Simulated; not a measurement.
Mg₄S polymorphs, one row open

All numbers below come from an electronic-structure code, DFT PBE, scalar-relativistic, plane waves, PAW. Settings: cutoff 420 eV, Γ-centred meshes spaced at most about 0.3 Å⁻¹, and about 0.25 Å⁻¹ or finer for metals (2π included), Gaussian smearing. No spin polarisation.

All energies are static (0 K, no zero-point motion). Rows are sorted by volume; energies count from the lowest form computed. Coordination counts Mg atoms around S (those within 1.25 times the shortest such distance or 1.15 times the sum of covalent radii).

```tsv
row	form	source	atoms	coordination	V (Å³/atom)	gap on mesh (eV)	ΔE (meV/atom)
1	I4/mmm	invented	5	S 8	21.3	0	148
2	P4/mmm	invented	5	S 6	22.3	0	78
3	P-3m1	invented	10	S 6	22.5	0	0
4	P-3m1	invented	5	S 6	22.5	0	?
5	R-3m	invented	5	S 6	22.6	0	41
```

The cell of row 4:

```yaml
crystal:
  lattice:
    - [3.50018, 0.00000, 0.00000]
    - [-1.75009, 3.03125, 0.00000]
    - [0.00000, 0.00000, 10.60363]
  atoms:
    - { symbol: Mg, position: [0.33333, 0.66667, 0.14729] }
    - { symbol: Mg, position: [0.66667, 0.33333, 0.85271] }
    - { symbol: Mg, position: [0.66667, 0.33333, 0.38348] }
    - { symbol: Mg, position: [0.33333, 0.66667, 0.61652] }
    - { symbol: S, position: [0.00000, 0.00000, 0.00000] }
```

Problem. How far above the lowest form does the open row lie?

Solution. 38 meV/atom, which puts it above row 3 and level, within the accuracy, with row 5. Counting Mg atoms around S, row 4 and the lowest form (row 3) both have S 6.

An observed structure of this formula, if there is one, may be missing.

For metals, differences of a few meV/atom aren't resolved. Cells relaxed within their symmetry can be saddle points. Some types were kept out of the candidates beforehand, so the set may lack a known form.
